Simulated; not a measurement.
# Na started in the widest void in bixbyite In2O3, 81 atoms, charge 0 (first site at 0.612, 0.613, 0.620 in fractions of the cell)

All numbers come from an electronic-structure code (PAW, plane waves, no spin–orbit coupling) at the single k point (¼, ¼, ¼) without its symmetry partners. The atoms were relaxed with PBEsol in a fixed cell; other functionals are single points on those atoms unless said otherwise. The valence top and gap of the host come from its small cell on a dense mesh, with the band extrema sought between the mesh points, lined up by the mean potential, PBEsol gap 1.04 eV, r²SCAN gap 1.65 eV.

Relaxed structure:

```yaml
crystal:
  lattice:
    - [10.16144, 0.00000, 0.00000]
    - [0.00000, 10.16144, 0.00000]
    - [0.00000, 0.00000, 10.16144]
  atoms:
    - { symbol: In, position: [0.25008, 0.25017, 0.24981] }
    - { symbol: In, position: [0.46391, 0.00264, 0.24629] }
    - { symbol: In, position: [0.03661, 0.00050, 0.75059] }
    - { symbol: In, position: [0.24656, 0.46402, 0.00228] }
    - { symbol: In, position: [0.75088, 0.03670, 0.00015] }
    - { symbol: In, position: [0.00255, 0.24665, 0.46367] }
    - { symbol: In, position: [0.00042, 0.75096, 0.03635] }
    - { symbol: In, position: [0.03574, 0.50027, 0.24876] }
    - { symbol: In, position: [0.24902, 0.03585, 0.49992] }
    - { symbol: In, position: [0.50019, 0.24910, 0.03549] }
    - { symbol: In, position: [0.53392, 0.49999, 0.25112] }
    - { symbol: In, position: [0.74925, 0.53318, 0.00009] }
    - { symbol: In, position: [0.25009, 0.96539, 0.99849] }
    - { symbol: In, position: [0.49991, 0.25143, 0.53363] }
    - { symbol: In, position: [0.53310, 0.00044, 0.74891] }
    - { symbol: In, position: [0.96527, 0.99885, 0.24987] }
    - { symbol: In, position: [0.74981, 0.24688, 0.24707] }
    - { symbol: In, position: [0.76303, 0.45645, 0.48809] }
    - { symbol: In, position: [0.25134, 0.53395, 0.49964] }
    - { symbol: In, position: [0.00038, 0.74927, 0.53282] }
    - { symbol: In, position: [0.99876, 0.25022, 0.96500] }
    - { symbol: In, position: [0.24732, 0.74991, 0.24654] }
    - { symbol: In, position: [0.48834, 0.76309, 0.45617] }
    - { symbol: In, position: [0.24679, 0.24741, 0.74955] }
    - { symbol: In, position: [0.45642, 0.48838, 0.76278] }
    - { symbol: In, position: [0.76795, 0.76799, 0.76764] }
    - { symbol: In, position: [0.25098, 0.74903, 0.74842] }
    - { symbol: In, position: [0.74896, 0.74878, 0.25072] }
    - { symbol: In, position: [0.74870, 0.25105, 0.74867] }
    - { symbol: In, position: [0.96612, 0.49942, 0.74820] }
    - { symbol: In, position: [0.74849, 0.96619, 0.49906] }
    - { symbol: In, position: [0.49934, 0.74855, 0.96587] }
    - { symbol: O, position: [0.39058, 0.15591, 0.38182] }
    - { symbol: O, position: [0.61284, 0.34396, 0.38106] }
    - { symbol: O, position: [0.10908, 0.15336, 0.61749] }
    - { symbol: O, position: [0.38213, 0.39063, 0.15558] }
    - { symbol: O, position: [0.38136, 0.61295, 0.34359] }
    - { symbol: O, position: [0.61775, 0.10917, 0.15304] }
    - { symbol: O, position: [0.15585, 0.38218, 0.39024] }
    - { symbol: O, position: [0.34388, 0.38139, 0.61256] }
    - { symbol: O, position: [0.15329, 0.61784, 0.10881] }
    - { symbol: O, position: [0.10913, 0.34446, 0.11778] }
    - { symbol: O, position: [0.11805, 0.10919, 0.34410] }
    - { symbol: O, position: [0.34436, 0.11815, 0.10885] }
    - { symbol: O, position: [0.60937, 0.65350, 0.11844] }
    - { symbol: O, position: [0.38930, 0.84503, 0.11638] }
    - { symbol: O, position: [0.84392, 0.88156, 0.10970] }
    - { symbol: O, position: [0.65414, 0.38158, 0.10982] }
    - { symbol: O, position: [0.88148, 0.11006, 0.84368] }
    - { symbol: O, position: [0.65346, 0.11875, 0.60904] }
    - { symbol: O, position: [0.84487, 0.11673, 0.38904] }
    - { symbol: O, position: [0.38149, 0.11017, 0.65386] }
    - { symbol: O, position: [0.89151, 0.34344, 0.61483] }
    - { symbol: O, position: [0.89096, 0.15371, 0.11692] }
    - { symbol: O, position: [0.88720, 0.38393, 0.33800] }
    - { symbol: O, position: [0.88114, 0.60930, 0.15569] }
    - { symbol: O, position: [0.10996, 0.84403, 0.88121] }
    - { symbol: O, position: [0.11868, 0.60943, 0.65321] }
    - { symbol: O, position: [0.11664, 0.38942, 0.84464] }
    - { symbol: O, position: [0.11009, 0.65421, 0.38122] }
    - { symbol: O, position: [0.61506, 0.89156, 0.34307] }
    - { symbol: O, position: [0.11715, 0.89105, 0.15335] }
    - { symbol: O, position: [0.33829, 0.88732, 0.38359] }
    - { symbol: O, position: [0.15599, 0.88121, 0.60890] }
    - { symbol: O, position: [0.34336, 0.61516, 0.89120] }
    - { symbol: O, position: [0.38383, 0.33834, 0.88696] }
    - { symbol: O, position: [0.60919, 0.15605, 0.88085] }
    - { symbol: O, position: [0.15358, 0.11728, 0.89071] }
    - { symbol: O, position: [0.89399, 0.65305, 0.88525] }
    - { symbol: O, position: [0.88555, 0.89403, 0.65268] }
    - { symbol: O, position: [0.65299, 0.88562, 0.89363] }
    - { symbol: O, position: [0.61261, 0.84339, 0.61780] }
    - { symbol: O, position: [0.39536, 0.65370, 0.61647] }
    - { symbol: O, position: [0.88803, 0.84460, 0.38261] }
    - { symbol: O, position: [0.61816, 0.61267, 0.84308] }
    - { symbol: O, position: [0.61677, 0.39541, 0.65332] }
    - { symbol: O, position: [0.38288, 0.88812, 0.84425] }
    - { symbol: O, position: [0.84335, 0.61819, 0.61230] }
    - { symbol: O, position: [0.65365, 0.61683, 0.39510] }
    - { symbol: O, position: [0.84453, 0.38296, 0.88775] }
    - { symbol: Na, position: [0.62058, 0.62063, 0.62035] }
```

Chemical potentials μ are those of reference phases of the elements at zero temperature by the same functional (the usual solids, diamond for C, grey Sn, and the molecules H2, N2, O2, F2, Cl2, Br2 and S8).

```
functional  E(defect) − E(host) − Σ nμ + q·E_VBM (eV)  monopole (eV)  alignment (eV)  formation energy at E_F = VBM (eV)  moment (μB)              wall time, shared host
    PBEsol                                       0.65           0.00            0.00                                0.65          0.0  9.5 s on NVIDIA GB300 (relaxation)
    r²SCAN                                       0.89           0.00            0.00                                0.89          0.0                12 s on NVIDIA GB300
```

r²SCAN one-electron levels near the gap (the ten most localised at most), from the host's valence top:

```csv
level (eV),spin,filling,atoms sharing it,element of the atom with most weight
-0.19,up,1.00,41.4,spread
-0.19,down,1.00,41.4,spread
-0.12,up,1.00,35.7,spread
-0.12,up,1.00,35.7,spread
-0.12,down,1.00,35.7,spread
-0.12,down,1.00,35.8,spread
-0.11,down,1.00,44.3,spread
-0.11,up,1.00,44.4,spread
-0.04,up,1.00,45.0,spread
-0.04,down,1.00,45.0,spread
```

All elements are taken at their own reference at once; growth conditions shift these energies, within the limits that competing phases set.

One k point and a cell of this size can leave errors of several tenths of an eV in such numbers.
